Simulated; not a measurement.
Structure: Ca2TeS as one 4-atom ordering (P4/mmm) on the rocksalt lattice, at its r2SCAN minimum. It is tetragonal, P4/mmm (No. 123); a = 4.297 Å, c = 6.077 Å in the conventional setting, 28.06 Å³ an atom. Around S lie 6 Ca at 3.04 Å; around Ca lie 2 S at 3.04 Å and 4 Te at 3.04 Å; around Te lie 6 Ca at 3.04 Å; around Ca lie 2 Te at 3.04 Å and 4 S at 3.04 Å.

```xyz
4
Lattice="4.2973 0.0000 0.0000 0.0000 4.2973 0.0000 0.0000 0.0000 6.0769" Properties=species:S:1:pos:R:3 pbc="T T T"
S     0.0000    0.0000    0.0000
Ca    0.0000    0.0000    3.0385
Te    2.1487    2.1487    3.0385
Ca    2.1487    2.1487    0.0000
```

4 runs of the program on this cell differ in the functional (and in the settings that go with it). Levels are in eV from each run's valence top; v1 is the last filled band, c1 the first empty one.

Run A, mean stress +0.1 GPa (compression positive):
```tsv
point	v5	v3	v1	c1	c2	c3
Γ	-1.14	-0.10	0.00	2.66	4.16	4.57
X	-2.55	-1.66	-1.10	5.17	5.72	5.80
M	-2.85	-1.13	-0.99	2.75	2.75	4.94
Z	-2.04	-0.92	-0.50	3.07	3.91	5.12
```

Run B, mean stress +0.3 GPa (compression positive):
```tsv
point	v5	v3	v1	c1	c2	c3
Γ	-0.99	-0.08	0.00	1.78	3.27	3.43
X	-2.29	-1.48	-1.09	4.05	4.45	4.53
M	-2.55	-0.99	-0.91	1.86	1.86	4.06
Z	-1.83	-0.79	-0.49	2.15	2.87	4.03
```

Run C, mean stress 0.0 GPa (compression positive):
```tsv
point	v5	v3	v1	c1	c2	c3
Γ	-1.02	-0.08	0.00	2.20	3.90	3.90
X	-2.29	-1.49	-1.09	4.54	4.98	5.07
M	-2.60	-1.02	-0.93	2.28	2.28	4.70
Z	-1.83	-0.80	-0.49	2.59	3.33	4.54
```

Run D, mean stress 0.0 GPa (compression positive):
```tsv
point	v5	v3	v1	c1	c2	c3
Γ	-1.18	-0.10	0.00	3.33	4.82	5.28
X	-2.62	-1.70	-1.14	5.89	6.43	6.52
M	-2.92	-1.15	-1.00	3.42	3.42	5.63
Z	-2.10	-0.95	-0.51	3.76	4.61	5.82
```

Question: Match the runs to PBE, r2SCAN, HSE06, PBE0.

Answer: A is HSE06, B is PBE, C is r2SCAN, D is PBE0. In order of the gap: PBE 1.78, r2SCAN 2.20, HSE06 2.66, PBE0 3.33 eV.

Spin-unpolarised throughout. Whether this structure exists isn't addressed.

No spin-orbit coupling is included; it can move band edges with weight on the heavy atoms by tenths of an eV.

The program warns that its thresholds are loose for a hybrid's stress.

The meshes of the hybrids are coarse, so their gaps aren't converged to the digits shown.

Wall time of the runs with 4 atoms in the input: PBE band structure, 12 s; r2SCAN single point, 12 s; PBE relaxation, 15 s; r2SCAN relaxation, 33 s; PBE0 single point, 3.2 min; HSE06 single point, 3.3 min. They ran on 2 threads of AMD EPYC 7R43 (Zen 3). Launch command: `dft run input.yaml --threads 2 --pin off --max-ram 2211MiB --backend cpu --events-out ev --progress --plain --runs-dir out`. Each time covers all that its run computed. The hosts were shared, so the times are rough. The program was a development build.
